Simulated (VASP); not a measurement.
# Al2GaN3 (P3m1) in VASP: a series of runs

One crystal, Al2GaN3, is run at these levels: PBE, r2SCAN; tasks: relaxation of cell and atoms, single point.

Program: VASP 6.6.1. These are calculated values, not measurements. Logs are shortened: lines on timing, memory, paths and dates and some standing lists are left out, and cuts for length are marked.

**1. Starting point**

The structure is trigonal, space group P3m1 (No. 156). The conventional cell has a = 3.148 Å, b = 3.148 Å, c = 7.709 Å, α = 90.00°, β = 90.00°, γ = 120.00°. Around Al (site symmetry 3m) lie 4 N at 1.90 to 1.92 Å. Al (site symmetry 3m) has 4 N at 1.91 to 1.92 Å as nearest neighbours. Ga (site symmetry 3m) is surrounded by 4 N at 1.95 to 1.98 Å. N (site symmetry 3m) has 1 Al at 1.90 Å and 3 Ga at 1.95 Å as nearest neighbours. N (site symmetry 3m) has 4 Al at 1.91 to 1.92 Å as nearest neighbours. N (site symmetry 3m) has 3 Al at 1.92 Å and 1 Ga at 1.98 Å as nearest neighbours.

The cell was built by a generator and needn't be a form met in nature.

**2. Relaxation of cell and atoms, PBE**

Contents of INCAR:

```
ALGO = Normal ; EDIFF = 1E-6
EDIFFG = -0.01 ; ENCUT = 520
GGA = PE ; IBRION = 2
ISIF = 3 ; ISMEAR = 0
KPAR = 4 ; LASPH = T
LCHARG = F ; LREAL = F
LWAVE = F ; NELM = 120
NSW = 90 ; PREC = Accurate
SIGMA = 0.03
```

Contents of KPOINTS:

```
k-points
0
Gamma
  10 10 4
```

Contents of POSCAR:

```
Al2GaN3
1.0
    3.1483256500      0.0000000000      0.0000000000
   -1.5741628200      2.7265299900      0.0000000000
    0.0000000000      0.0000000000      7.7090000000
Al Ga N
2 1 3
Direct
    0.6666666700      0.3333333300      0.6636399000
    0.3333333300      0.6666666700      0.3357115100
    0.0000000000      0.0000000000      0.0003891600
    0.6666666700      0.3333333300      0.9097159200
    0.3333333300      0.6666666700      0.5837333000
    0.0000000000      0.0000000000      0.2567129300
```

Potentials or basis: VASP PAW PBE potentials, release 64 (Al, Ga_d, N).

Run with:

```console
$ cat potpaw_PBE.64/Al/POTCAR potpaw_PBE.64/Ga_d/POTCAR potpaw_PBE.64/N/POTCAR > POTCAR
$ mpirun -np 4 vasp_std > vasp.out
```

OUTCAR:

```text
EDIFF = 1E-6
   EDIFFG = -0.01
   ENCUT = 520
   GGA = PE
   IBRION = 2
   ISIF = 3
   ISMEAR = 0
   LASPH = T
   LREAL = F
   NELM = 120
   NSW = 90
   PREC = Accurate

 ion  position               nearest neighbor table
   1  0.667  0.333  0.664-   4 1.90   5 1.92   5 1.92   5 1.92   2 3.11   2 3.11   2 3.11
   2  0.333  0.667  0.336-   5 1.91   6 1.92   6 1.92   6 1.92   1 3.11   1 3.11   1 3.11
   3  0.000  0.000  0.000-   4 1.95   4 1.95   4 1.95   6 1.98
   4  0.667  0.333  0.910-   1 1.90   3 1.95   3 1.95   3 1.95
   5  0.333  0.667  0.584-   2 1.91   1 1.92   1 1.92   1 1.92
   6  0.000  0.000  0.257-   2 1.92   2 1.92   2 1.92   3 1.98

  LATTYP: Found a hexagonal cell.
 ALAT       =     3.1483256500
 C/A-ratio  =     2.4486031170

  Lattice vectors:

 A1 = (   3.1483256500,   0.0000000000,   0.0000000000)
 A2 = (  -1.5741628200,   2.7265299900,   0.0000000000)
 A3 = (   0.0000000000,   0.0000000000,   7.7090000000)

Analysis of symmetry for initial positions (statically):
=====================================================================
 Subroutine PRICEL returns:
 Original cell was already a primitive cell.

 Routine SETGRP: Setting up the symmetry group for a
 hexagonal supercell.

 Subroutine GETGRP returns: Found  6 space group operations
 (whereof  6 operations were pure point group operations)
 out of a pool of 24 trial point group operations.

The static configuration has the point symmetry C_3v.

Analysis of symmetry for dynamics (positions and initial velocities):
=====================================================================
 Subroutine PRICEL returns:
 Original cell was already a primitive cell.

 Routine SETGRP: Setting up the symmetry group for a
 hexagonal supercell.

 Subroutine GETGRP returns: Found  6 space group operations
 (whereof  6 operations were pure point group operations)
 out of a pool of 24 trial point group operations.

The dynamic configuration has the point symmetry C_3v.

 Subroutine INISYM returns: Found  6 space group operations
 (whereof  6 operations are pure point group operations),
 and found     1 'primitive' translations

----------------------------------------------------------------------------------------

                                     Primitive cell

  volume of cell :      66.1741

  direct lattice vectors                    reciprocal lattice vectors
     3.148325650  0.000000000  0.000000000     0.317629150  0.183383275  0.000000000
    -1.574162820  2.726529990  0.000000000     0.000000000  0.366766551  0.000000000
     0.000000000  0.000000000  7.709000000     0.000000000  0.000000000  0.129718511

  length of vectors
     3.148325650  3.148325646  7.709000000     0.366766550  0.366766551  0.129718511

  position of ions in fractional coordinates (direct lattice)
     0.666666670  0.333333330  0.663639900
     0.333333330  0.666666670  0.335711510
     0.000000000  0.000000000  0.000389160
     0.666666670  0.333333330  0.909715920
     0.333333330  0.666666670  0.583733300
     0.000000000  0.000000000  0.256712930

  ion indices of the primitive-cell ions
   primitive index   ion index
                 1           1
                 2           2
                 3           3
                 4           4
                 5           5
                 6           6

----------------------------------------------------------------------------------------

 KPOINTS: k-points

Automatic generation of k-mesh.
 Grid dimensions read from file:
 generate k-points for:   10   10    4

 Generating k-lattice:

  Cartesian coordinates                     Fractional coordinates (reciprocal lattice)
     0.031762915  0.018338327  0.000000000     0.100000000 -0.000000000  0.000000000
     0.000000000  0.036676655  0.000000000     0.000000000  0.100000000  0.000000000
     0.000000000  0.000000000  0.032429628     0.000000000  0.000000000  0.250000000

  Length of vectors
     0.036676655  0.036676655  0.032429628

  Shift w.r.t. Gamma in fractional coordinates (k-lattice)
     0.000000000  0.000000000  0.000000000

 Subroutine IBZKPT returns following result:
 ===========================================

 Found     50 irreducible k-points:

 Following reciprocal coordinates:
            Coordinates               Weight
  0.000000  0.000000  0.000000      1.000000
  0.100000  0.000000  0.000000      6.000000
  0.200000  0.000000  0.000000      6.000000
  0.300000  0.000000  0.000000      6.000000
  0.400000  0.000000  0.000000      6.000000
  0.500000  0.000000  0.000000      3.000000
[... 16 lines left out ...]
  0.000000  0.400000  0.250000      6.000000
  0.500000  0.000000  0.250000      6.000000
 [... further k-points ...]
   k-points           NKPTS =     50   k-points in BZ     NKDIM =     50   number of bands    NBANDS=     21
   number of dos      NEDOS =    301   number of ions     NIONS =      6
   total plane-waves  NPLWV =  34560
[... 68 lines left out ...]

  FORCE on cell =-STRESS in cart. coord.  units (eV):
  Direction    XX          YY          ZZ          XY          YZ          ZX
  --------------------------------------------------------------------------------------
  -------------------------------------------------------------------------------------
  Total       -0.0918205     -0.0918205     -0.0284024     -0.0000000     -0.0000000     -0.0000000
  in kB       -2.2231174     -2.2231174     -0.6876671     -0.0000000     -0.0000000     -0.0000000
  external PRESSURE =      -1.7113006 kB  Pullay stress =       0.0000000 kB

 VOLUME and BASIS-vectors are now :
 -----------------------------------------------------------------------------
  energy-cutoff  :      520.00
  volume of cell :       66.17
      direct lattice vectors                 reciprocal lattice vectors
     3.148325650  0.000000000  0.000000000     0.317629150  0.183383275  0.000000000
    -1.574162820  2.726529990  0.000000000     0.000000000  0.366766551  0.000000000
     0.000000000  0.000000000  7.709000000     0.000000000  0.000000000  0.129718511
[... 161 lines left out ...]
 POSITION                                       TOTAL-FORCE (eV/Angst)
 -----------------------------------------------------------------------------------
      1.57347      0.90844      5.11637         0.000000      0.000000     -0.010769
     -0.00000      1.81688      2.58815         0.000000     -0.000000      0.002707
     -0.00000     -0.00000      0.00182        -0.000000     -0.000000      0.013642
      1.57347      0.90844      7.01216        -0.000000      0.000000     -0.004742
     -0.00000      1.81688      4.49731         0.000000      0.000000     -0.006935
     -1.57347      2.72533      1.98030        -0.000000     -0.000000      0.006097
 -----------------------------------------------------------------------------------
    total drift:                                0.000001     -0.000002     -0.002191

  FREE ENERGIE OF THE ION-ELECTRON SYSTEM (eV)
  ---------------------------------------------------
  free  energy   TOTEN  =       -41.8110217466 eV

  energy  without entropy=      -41.8110217466  energy(sigma->0) =      -41.81102175

--------------------------------------- Ionic step        6  -------------------------------------------

 number of electron      34.0000016 magnetization

 Free energy of the ion-electron system (eV)
  ---------------------------------------------------
  ext. energy  EPLUGINS =         0.00000000
  ---------------------------------------------------
  free energy    TOTEN  =       -41.81103769 eV

  energy without entropy =      -41.81103769  energy(sigma->0) =      -41.81103769

 E-fermi :   5.8561     XC(G=0): -11.0846

 val. band max:        5.7284874587   @ k =   0.0000   0.0000   0.0000
 cond. band min:       8.5593717448   @ k =   0.0000   0.0000   0.0000
 fundamental gap:      2.8308842861
 Fermi energy:         5.8560707898

 k-point     1 :       0.0000    0.0000    0.0000
  band No.  band energies     occupation
      1      -9.6898      2.00000
      2      -8.8715      2.00000
      3      -8.2212      2.00000
      4      -7.3901      2.00000
      5      -7.3901      2.00000
      6      -7.1274      2.00000
[... 13 lines left out ...]
     20      11.8165      0.00000
     21      14.7486      0.00000
[... 529 lines left out ...]
 k-point    24 :       0.5000    0.0000    0.2500
  band No.  band energies     occupation
      1      -8.7626      2.00000
      2      -8.0214      2.00000
      3      -7.3477      2.00000
      4      -7.2513      2.00000
      5      -7.2366      2.00000
      6      -7.0708      2.00000
[... 13 lines left out ...]
     20      11.7936      0.00000
     21      13.4337      0.00000

 [... further k-points ...]
[... 5 lines left out ...]
  --------------------------------------------------------------------------------------
  -------------------------------------------------------------------------------------
  Total       -0.0097323     -0.0097323     -0.0065083     -0.0000000     -0.0000000      0.0000000
  in kB       -0.2358360     -0.2358360     -0.1577114     -0.0000000     -0.0000000      0.0000000
  external PRESSURE =      -0.2097944 kB  Pullay stress =       0.0000000 kB

 VOLUME and BASIS-vectors are now :
 -----------------------------------------------------------------------------
  energy-cutoff  :      520.00
  volume of cell :       66.12
      direct lattice vectors                 reciprocal lattice vectors
     3.146880123 -0.000000000 -0.000000000     0.317775054  0.183467512  0.000000000
    -1.573440056  2.725278127  0.000000000     0.000000000  0.366935026 -0.000000000
    -0.000000000  0.000000000  7.709502498     0.000000000 -0.000000000  0.129710056

 POSITION                                       TOTAL-FORCE (eV/Angst)
 -----------------------------------------------------------------------------------
      1.57344      0.90843      5.11702         0.000000     -0.000000     -0.003830
     -0.00000      1.81685      2.58884         0.000000     -0.000000      0.000313
      1.57344      2.72528      0.00231        -0.000000      0.000000      0.008780
      1.57344      0.90843      7.01338         0.000000     -0.000000     -0.004102
     -0.00000      1.81685      4.49771         0.000000     -0.000000     -0.000796
     -0.00000      0.00000      1.98112         0.000000      0.000000     -0.000364
 -----------------------------------------------------------------------------------
    total drift:                                0.000001     -0.000002      0.000432

  FREE ENERGIE OF THE ION-ELECTRON SYSTEM (eV)
  ---------------------------------------------------
  free  energy   TOTEN  =       -41.8110376903 eV

  energy  without entropy=      -41.8110376903  energy(sigma->0) =      -41.81103769

 reached required accuracy - stopping structural energy minimisation
```

Run time: 67 s. Hardware: 4 MPI ranks of Intel Xeon Platinum 8259CL at 2.50GHz (Skylake/Cascade Lake), shared host; peak memory 0.23 GiB.

Results:

| Item | Value |
| --- | --- |
| Free energy | -41.8110 eV |
| Relaxed volume | 11.02 Å³/atom |
| Relaxed cell | a = 3.147 Å, b = 3.147 Å, c = 7.710 Å, α = 90.00°, β = 90.00°, γ = 120.00° |
| Space group after relaxing (to 0.05 Å) | P3m1 (No. 156) |
| Energy gained by relaxing | 0.0 meV/atom |
| Ionic steps | 6 |
| Pressure after relaxing | 0.0 GPa |
| Largest force after relaxing | 0.009 eV/Å |
| Band gap on the k mesh | 2.83 eV, direct |

Forces in eV/Å, atoms in the order of the input:
```
Al   0.000  0.000 -0.004
Al   0.000  0.000  0.000
Ga   0.000  0.000  0.009
N    0.000  0.000 -0.004
N    0.000  0.000 -0.001
N    0.000  0.000  0.000
```

Step by step:
```csv
step,energy change (eV),largest force (eV/Å),pressure (GPa),volume (Å³)
1,0.0000,0.0719,-0.17,66.17
2,-0.0001,0.0537,0.15,66.06
3,-0.0002,0.0145,-0.03,66.11
4,-0.0002,0.0173,0.02,66.11
5,-0.0002,0.0136,0.03,66.11
6,-0.0002,0.0088,-0.02,66.12
```

Final structure:
```xyz
6
Lattice="3.1469 0.0000 0.0000 -1.5734 2.7253 0.0000 0.0000 0.0000 7.7095" Properties=species:S:1:pos:R:3 pbc="T T T"
Al    1.5734    0.9084    5.1170
Al    0.0000    1.8169    2.5888
Ga    1.5734    2.7253    0.0023
N     1.5734    0.9084    7.0134
N     0.0000    1.8169    4.4977
N     0.0000    0.0000    1.9811
```

A k mesh can miss the band edges. A hybrid or GW would open this gap; PBE tends to underestimate it.

**3. Relaxation of cell and atoms, PBE**

Contents of INCAR:

```
ALGO = Normal ; EDIFF = 1E-7
EDIFFG = -0.005 ; ENCUT = 520
GGA = PE ; IBRION = 2
ISIF = 3 ; ISMEAR = 0
KPAR = 4 ; LASPH = T
LCHARG = F ; LREAL = F
LWAVE = F ; NELM = 120
NSW = 60 ; POTIM = 0.3
PREC = Accurate ; SIGMA = 0.03
```

KPOINTS is that of step 2.

Contents of POSCAR:

```
Al2GaN3                                 
1.0
    3.1468801228     -0.0000000000     -0.0000000000
   -1.5734400564      2.7252781267      0.0000000000
   -0.0000000000      0.0000000000      7.7095024979
  Al              Ga              N             
     2     1     3
Direct
     0.6666666699999979    0.3333333300000021    0.6637292054457250
     0.3333333300000021    0.6666666699999979    0.3357979469613167
     1.0000000000000000    1.0000000000000000    0.0002998417325083
     0.6666666699999979    0.3333333300000021    0.9097057307551106
     0.3333333300000021    0.6666666699999979    0.5833985564379403
     0.0000000000000000    0.0000000000000000    0.2569714386673935
```

Potentials or basis: VASP PAW PBE potentials, release 64 (Al, Ga_d, N).

Run with:

```console
$ cat potpaw_PBE.64/Al/POTCAR potpaw_PBE.64/Ga_d/POTCAR potpaw_PBE.64/N/POTCAR > POTCAR
$ mpirun -np 4 vasp_std > vasp.out
```

It took 33 s on 4 MPI ranks of Intel Xeon Platinum 8259CL at 2.50GHz (Skylake/Cascade Lake), shared host; peak memory 0.22 GiB.

The run converged. Its results:

```yaml
Free_energy: -41.8110 eV
Energy_gained_by_relaxing: 0.0 meV/atom
Ionic_steps: 2
Pressure_after_relaxing: 0.0 GPa
Band_gap_on_the_k_mesh: 2.83 eV, direct
```

Forces on the atoms (eV/Å):
```
Al   0.000  0.000 -0.001
Al   0.000  0.000  0.001
Ga   0.000  0.000  0.002
N    0.000  0.000 -0.001
N    0.000  0.000 -0.002
N    0.000  0.000  0.001
```

Final structure:
```cif
data_structure
_symmetry_space_group_name_H-M 'P 1'
_symmetry_Int_Tables_number 1
_cell_length_a 3.1468
_cell_length_b 3.1468
_cell_length_c 7.7094
_cell_angle_alpha 90.000
_cell_angle_beta 90.000
_cell_angle_gamma 120.000
_cell_volume 66.12
loop_
_atom_site_label
_atom_site_type_symbol
_atom_site_fract_x
_atom_site_fract_y
_atom_site_fract_z
_atom_site_occupancy
Al1 Al 0.66667 0.33333 0.66372 1
Al2 Al 0.33333 0.66667 0.33580 1
Ga1 Ga 0.00000 0.00000 0.00033 1
N1 N 0.66667 0.33333 0.90969 1
N2 N 0.33333 0.66667 0.58339 1
N3 N 0.00000 0.00000 0.25697 1
```

Levels at points of the mesh, in eV from the valence-band top:
```
           k point  band 14  band 15  band 16  band 17  band 18  band 19  band 20  band 21
(0.00, 0.00, 0.00)    -0.75    -0.24     0.00     0.00     2.83     5.49     6.09     9.02
(0.50, 0.00, 0.00)    -2.10    -1.91    -1.35    -1.18     3.09     6.25     6.59     7.01
(0.00, 0.00, 0.50)    -0.68    -0.68    -0.03    -0.03     4.03     4.64     6.17     8.93
(0.50, 0.00, 0.50)    -2.04    -1.92    -0.89    -0.85     4.19     4.59     5.73     8.15
```

**4. Single point, r2SCAN**

Contents of INCAR:

```
ALGO = Normal
EDIFF = 1E-6
ENCUT = 520
ISIF = 2
ISMEAR = 0
KPAR = 4
LASPH = True
LCHARG = False
LMIXTAU = True
LREAL = False
LWAVE = False
METAGGA = R2SCAN
NELM = 150
PREC = Accurate
SIGMA = 0.03
```

KPOINTS is that of step 3.

Contents of POSCAR:

```
Al2GaN3                                 
1.0
    3.1468487241     -0.0000000000     -0.0000000000
   -1.5734243570      2.7252509346      0.0000000000
    0.0000000000      0.0000000000      7.7093635823
  Al              Ga              N             
     2     1     3
Direct
     0.6666666699999979    0.3333333300000021    0.6637150573260266
     0.3333333300000021    0.6666666699999979    0.3357995230209938
     1.0000000000000000    1.0000000000000000    0.0003330551778641
     0.6666666699999979    0.3333333300000021    0.9096908526168991
     0.3333333300000021    0.6666666699999979    0.5833931686758163
     1.0000000000000000    1.0000000000000000    0.2569710631823945
```

Run with:

```console
$ cat potpaw_PBE.64/Al/POTCAR potpaw_PBE.64/Ga_d/POTCAR potpaw_PBE.64/N/POTCAR > POTCAR
$ mpirun -np 4 vasp_std > vasp.out
```

Wall time 87 s (4 MPI ranks of Intel Xeon Platinum 8259CL at 2.50GHz (Skylake/Cascade Lake), shared host); peak memory 0.22 GiB.

It converged, with:

```
Free energy            : -60.2018 eV
Pressure               : -4.9 GPa
Largest force          : 0.039 eV/Å
Band gap on the k mesh : 3.35 eV, direct
```

Forces in eV/Å, atoms in the order of the input:
```
Al   0.000  0.000  0.039
Al   0.000  0.000 -0.018
Ga   0.000  0.000 -0.005
N    0.000  0.000  0.027
N    0.000  0.000 -0.026
N    0.000  0.000 -0.017
```

Levels at points of the mesh, in eV from the valence-band top:
| k point | band 14 | band 15 | band 16 | band 17 | band 18 | band 19 | band 20 | band 21 |
| --- | --- | --- | --- | --- | --- | --- | --- | --- |
| (0.00, 0.00, 0.00) | -0.80 | -0.27 | 0.00 | 0.00 | 3.35 | 6.12 | 6.79 | 9.80 |
| (0.50, 0.00, 0.00) | -2.17 | -1.95 | -1.42 | -1.22 | 3.61 | 6.86 | 7.25 | 7.68 |
| (0.00, 0.00, 0.50) | -0.73 | -0.73 | -0.03 | -0.03 | 4.53 | 5.26 | 6.87 | 9.73 |
| (0.50, 0.00, 0.50) | -2.12 | -1.99 | -0.93 | -0.89 | 4.76 | 5.10 | 6.37 | 8.88 |

Caveat: the PAW data sets were made with another functional, which shifts forces and pressure a little. r2SCAN opens gaps a little over a GGA but as a rule still falls short of measured ones.
